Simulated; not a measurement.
input.yaml

```yaml
crystal:
  lattice:
    - [2.3006551718, 0.0, 0.0]
    - [0.0, 2.3006551718, 0.0]
    - [0.0, 0.0, 2.3006551718]
  atoms:
    - { symbol: Co, position: [0.0, 0.0, 0.0], spin: 1.944 }
hamiltonian:
  xc: rpbe
  pseudopotentials:
    kind: paw
    paw:
      Co: "pseudopotentials/Co.paw"
basis:
  ecutwfc: 420
  fft_grid_basis: typed
kpoints:
  mp_grid: { grid: [15, 15, 15], shift: [0, 0, 0] }
magnetization:
  spin_polarized: true
scf:
  occupations: { method: fermi_dirac, width: 0.05 }
  lower_state_search: "off"
output:
  stress: true
  write_density: true
  write_potential: true
  elf: true
  volumetric_format: npy
```

Terminal output

```
Engine: dft, aarch64-unknown-linux-gnu
Pseudopotentials: kind: paw
Pseudopotential: Co, paw, valence charge 17, recommended cutoff 420 eV (normal) 
Functional definition: RPBE
  parameter kappa = 0.804
  parameter beta = 0.06672455060314922
  exchange = rpbe_x(kappa = kappa, mu = beta*pi^2/3)
  correlation = pbe_c(beta = beta)
Crystal: 1 atoms, lattice volume = 12.177 Å³
Basis set: ecut = 420 eV, 251 PW (Γ)
Bands: 14, of which v1, the nominal top of the filled ones, is band 9 counted from 1 (8 counted from 0)
Symmetry: 48 space group operations
Space group: Pm-3m (ITA 221), of the structure as read, at distance tolerance 2.3e-5 Å
Magnetic group: BNS 221.92 (UNI 1594), of the structure as read, at distance tolerance 2.3e-5 Å
k-points: 120 of 3375
Non-local potential: Co, projectors of the file, l = 0: 3, l = 1: 2, l = 2: 3, l = 3: 1
PAW form: soft (Blöchl's): semilocal exchange-correlation on the pseudo side does not see the compensation charge
PAW frozen core: Co, regenerated for the run's functional, and the local potential with it (the file was generated under x = pbe(κ = 0.804, μ = 0.2195149727645171), c = pbe(β = 0.06672455060314922))
PAW one-centre angular grid: Co, 590 points (default); XC on 64 Gauss nodes
Initial density: superposition of atomic densities (chi_scale 0.1, normalization cell)
Starting moments: Σ|m| = 1.944 μB on 1 of 1 site
Initial wavefunctions: pseudopotential atomic-orbital guess
Functional: x = rpbe, c = pbe(β = 0.06672455060314922)
iter 1 solved again at ethr=4.80e-4 eV; its pass at ethr=3.10e-3 eV (dr2=8.16e-2 eV) is discarded
SCF iter   1: F=—  HF=-5130.145729 eV  |F-HF|=—  |Δ(HF+E_count)|=         —  Δρ=3.42e-2 (↑3.42e-2 ↓2.76e-2)  dr2=8.16e-2  dr2_m=8.13e-2  M=1.780 μB ∫|m|=1.789 μB  β_m=1.00  ethr=4.80e-4  ⟨swp⟩=1.0  Hψ=22105  notcnv=0
SCF iter   2: F=—  HF=-5130.192910 eV  |F-HF|=—  |Δ(HF+E_count)|=   4.72e-2  Δρ=1.24e-2 (↑9.42e-3 ↓1.24e-2)  dr2=1.69e-2  dr2_m=4.87e-3  M=1.759 μB ∫|m|=1.809 μB  β_m=1.00  ethr=4.80e-4  ⟨swp⟩=2.5  Hψ=5849  notcnv=0
SCF iter   3: F=—  HF=-5130.214643 eV  |F-HF|=—  |Δ(HF+E_count)|=   2.17e-2  Δρ=7.01e-3 (↑6.18e-3 ↓7.01e-3)  dr2=7.38e-3  dr2_m=7.94e-4  M=1.762 μB ∫|m|=1.827 μB  β_m=1.00  ethr=9.97e-5  ⟨swp⟩=2.1  Hψ=5104  notcnv=0  defer=13
SCF iter   4: F=—  HF=-5130.232536 eV  |F-HF|=—  |Δ(HF+E_count)|=   1.79e-2  Δρ=2.89e-3 (↑2.89e-3 ↓7.07e-4)  dr2=4.24e-4  dr2_m=2.67e-4  M=1.768 μB ∫|m|=1.838 μB  β_m=1.00  ethr=4.34e-5  ⟨swp⟩=2.0  Hψ=6171  notcnv=0  defer=15
SCF iter   5: F=—  HF=-5130.244119 eV  |F-HF|=—  |Δ(HF+E_count)|=   1.16e-2  Δρ=1.58e-3 (↑1.58e-3 ↓9.23e-4)  dr2=4.81e-5  dr2_m=1.55e-4  M=1.773 μB ∫|m|=1.847 μB  β_m=1.00  ethr=2.50e-6  ⟨swp⟩=2.5  Hψ=4811  notcnv=0  defer=15
SCF iter   6: F=—  HF=-5130.250763 eV  |F-HF|=—  |Δ(HF+E_count)|=   6.64e-3  Δρ=1.18e-3 (↑1.18e-3 ↓9.12e-4)  dr2=2.61e-5  dr2_m=8.99e-5  M=1.778 μB ∫|m|=1.853 μB  β_m=0.30  ethr=2.83e-7  ⟨swp⟩=2.0  Hψ=5511  notcnv=0  defer=15
Mixer restart at iter 6: flushing history
spin-set hold released at iteration 6 (site moments contracting): the magnetisation degrees of freedom join the quasi-Newton model from the next iteration; the mixer history was flushed
SCF iter   7: F=—  HF=-5130.254959 eV  |F-HF|=—  |Δ(HF+E_count)|=   4.20e-3  Δρ=1.44e-3 (↑1.28e-3 ↓1.44e-3)  dr2=1.95e-5  dr2_m=1.78e-4  M=1.782 μB ∫|m|=1.858 μB  β_m=0.65  ethr=1.53e-7  ⟨swp⟩=2.0  Hψ=5657  notcnv=0  defer=15
SCF iter   8: F=—  HF=-5130.259796 eV  |F-HF|=—  |Δ(HF+E_count)|=   4.84e-3  Δρ=2.10e-3 (↑2.10e-3 ↓1.24e-3)  dr2=6.67e-5  dr2_m=2.91e-4  M=1.797 μB ∫|m|=1.876 μB  β_m=0.82  ethr=1.15e-7  ⟨swp⟩=3.0  Hψ=6781  notcnv=0  defer=16
SCF iter   9: F=—  HF=-5130.260023 eV  |F-HF|=—  |Δ(HF+E_count)|=   2.27e-4  Δρ=2.71e-3 (↑1.04e-3 ↓2.71e-3)  dr2=9.13e-4  dr2_m=8.84e-5  M=1.802 μB ∫|m|=1.882 μB  β_m=0.74  ethr=1.15e-7  ⟨swp⟩=2.4  Hψ=6187  notcnv=0  defer=16  recentre
SCF iter  10: F=—  HF=-5130.259876 eV  |F-HF|=—  |Δ(HF+E_count)|=   1.47e-4  Δρ=1.00e-3 (↑1.00e-3 ↓5.09e-4)  dr2=1.49e-4  dr2_m=9.69e-6  M=1.806 μB ∫|m|=1.887 μB  β_m=0.81  ethr=1.15e-7  ⟨swp⟩=2.4  Hψ=6007  notcnv=0  defer=16
SCF iter  11: F=—  HF=-5130.259856 eV  |F-HF|=—  |Δ(HF+E_count)|=   2.00e-5  Δρ=1.85e-4 (↑1.85e-4 ↓9.49e-5)  dr2=3.94e-6  dr2_m=7.52e-7  M=1.808 μB ∫|m|=1.888 μB  β_m=0.90  ethr=1.15e-7  ⟨swp⟩=2.1  Hψ=5078  notcnv=0  defer=16
iter 12 met the thresholds in force, and the SCF goes on: an eigenvalue changes by 1.61 meV, over its tolerance of 0.50 meV (output.eigenvalues, Limitations)
SCF iter  12: F=-5130.259856 eV  HF=-5130.259856 eV  |F-HF|=7.75e-8  |Δ(HF+E_count)|=   1.96e-7  Δρ=2.62e-5 (↑1.60e-5 ↓2.62e-5)  dr2=9.18e-8  dr2_m=8.71e-9  M=1.808 μB ∫|m|=1.889 μB  β_m=0.95  ethr=5.88e-10  ⟨swp⟩=7.2  Hψ=20406  notcnv=0
SCF iter  13: F=-5130.259856 eV  HF=-5130.259856 eV  |F-HF|=8.64e-11  |Δ(HF+E_count)|=   1.27e-9  Δρ=2.29e-6 (↑1.43e-6 ↓2.29e-6)  dr2=1.22e-10  dr2_m=3.75e-10  M=1.808 μB ∫|m|=1.889 μB  ethr=5.40e-10  ⟨swp⟩=5.3  Hψ=16668  notcnv=0
SCF 1 converged in 13 iterations: F = -5130.259856 eV  dr2 = 1.22e-10
SCF converged after 13 iterations
an eigenvalue changed by more than its tolerance at an iteration that met the thresholds in force, so the SCF went on 1 time: the last check found none over its tolerance
Magnetization: 1.8080 μB (9.4040 up, 7.5960 down)
Absolute magnetization: 1.8888 μB (∫|ρ↑−ρ↓|, with the PAW one-centre terms)
Spin contamination: 0.0221 ħ² per cell (⟨S²⟩ above its minimum at these occupations)
Per-site moments (μB) at R_I (Å): [(1.8253195372867554, 0.9490202583675)]
Free energy (F): -5130.259856 eV
Harris-Foulkes:  -5130.259856 eV  (|F-HF|=8.64e-11)
Internal energy: -5130.246532 eV  (E = F + TS)
E sigma→0 (E₀):  -5130.253194 eV
Entropy (-TS):   -0.013324 eV (-13.324 meV/atom)
Fermi energy:    16.664935 eV
--- Per-component energies (eV) ---
  E_band       = -282.427372
  E_kinetic    = 453.899870
  E_local      = -3091.543979  (includes V_loc(G=0)·N_el)
  E_nonlocal   = 457.211941
  E_hartree    = 1297.875379
  E_xc         = -158.444358
  E_vxc        = -204.078095  (∫ρ·V_xc dr)
  E_paw        = -1523.102608  (= ΣΔE_a)
  E_vpaw       = -493.668684  (= ΣTr[D̂ρ^β])
  E_aug_tail   = 0.000068  (compensation charges beyond the density's cutoff)
  E_ewald      = -2566.096527
  E_core_change = -0.046320  (= ΣΔE_core)
  E_smearing   = -0.013324  (= −TS)
  E_closure    = -0.000000  (closes the sum)
  Σ components = -5130.259856   (vs F -5130.259856, Δ=0.00e0)
--- Stress (GPa, compression-positive) ---
       12.702804      -0.000000       0.000000
        0.000000      12.702804       0.000000
        0.000000       0.000000      12.702804
  P = ⅓ Tr σ = 12.7028 GPa (127.028 kbar)
--- Band table (eV; the first three rows and the last of 240) ---
  k-point 0 ↑: bands = ["-79.8343", "-42.8231", "-42.8231", "-42.8231", "8.0675", "12.1243", "12.1243", "15.5597", "15.5597", "15.5597", "35.9567", "35.9567", "35.9567", "39.8605"]
  k-point 1 ↑: bands = ["-79.8322", "-42.8395", "-42.8218", "-42.8218", "8.2041", "12.1446", "12.1942", "15.5031", "15.5031", "15.5643", "34.2880", "36.1405", "36.1405", "39.8725"]
  k-point 2 ↑: bands = ["-79.8261", "-42.8857", "-42.8179", "-42.8179", "8.6039", "12.2025", "12.3996", "15.3459", "15.3459", "15.5772", "31.5353", "36.6806", "36.6806", "39.9082"]
  k-point 119 ↓: bands = ["-77.4941", "-40.9642", "-40.9637", "-40.9637", "13.9746", "14.0377", "14.0377", "18.4410", "18.4410", "28.1239", "28.9688", "28.9688", "29.4537", "34.3454"]
```

The RPBE equation of state behind this took 2.4 s on 2 threads (processor not recorded). The program was a development build.
